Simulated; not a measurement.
# ZnO: a single-point run

The task is a single-point run on ZnO. The structure is shown as the input types it. The cell is built on a prototype (rocksalt) and needn't be the phase found in nature.

Program: an electronic-structure code. Level of theory: density functional or hybrid calculation with the settings of its input, plane waves (as first typed). These are calculated values, not measurements.

2 further runs of the same task are left out: 2 that didn't finish.

### Step 1. Starting point

Symmetry: Fm-3m, No. 225, cubic system. The conventional cell has a = 4.268 Å, b = 4.268 Å, c = 4.268 Å, α = 90.00°, β = 90.00°, γ = 90.00°. Zn (site symmetry m-3m) has 6 O at 2.13 Å as nearest neighbours. O (site symmetry m-3m) has 6 Zn at 2.13 Å as nearest neighbours.

Coordinates:

```cif
data_structure
_symmetry_space_group_name_H-M 'P 1'
_symmetry_Int_Tables_number 1
_cell_length_a 3.0176
_cell_length_b 3.0176
_cell_length_c 3.0176
_cell_angle_alpha 60.000
_cell_angle_beta 60.000
_cell_angle_gamma 60.000
_cell_volume 19.43
loop_
_atom_site_label
_atom_site_type_symbol
_atom_site_fract_x
_atom_site_fract_y
_atom_site_fract_z
_atom_site_occupancy
Zn1 Zn 0.00000 0.00000 0.00000 1
O1 O 0.50000 0.50000 0.50000 1
```

### Step 2. The run

input.yaml reads:

```yaml
crystal:
  lattice:
    - [0.0, 2.1337703831, 2.1337703831]
    - [2.1337703831, 0.0, 2.1337703831]
    - [2.1337703831, 2.1337703831, 0.0]
  atoms:
    - { symbol: Zn, position: [0.0, 0.0, 0.0] }
    - { symbol: O, position: [0.5, 0.5, 0.5] }
kpoints:
  mp_grid: { grid: [8, 8, 8] }
hamiltonian:
  xc: r2scan
scf:
  occupations: { method: fixed }
  n_extra_bands: 4
  max_iter: 50
output:
  forces: true
  stress: true
  eigenvalues: true
basis:
  ecutrho_ratio: 1
```

Command:

```console
> dft run input.yaml --threads 4 --pin off --max-ram 3686MiB --backend cpu --events-out ev --progress --plain --runs-dir out
```

**Question.** How will this run end, and is anything wrong with its input?

The run converged and reported no error, with warnings (cutoff below recommended). It gives a pressure of 19 GPa, which is large; a structure far from rest gives such values too, whatever the setting.

In the input, basis.ecutrho_ratio is 1. The grid or cutoff for the density and potential is too coarse for the wavefunction basis: a density holds Fourier components up to twice the waves' wavevector.

Run again and compare: delete basis.ecutrho_ratio (the default then holds).

Run times: of two timed runs behind this (inputs of 2 atoms), the shorter took 3.8 s of wall time and the longer 4.7 s, on 4 threads (processor not recorded). Among them: r2SCAN single point, 3.8 s. The program was a development build.
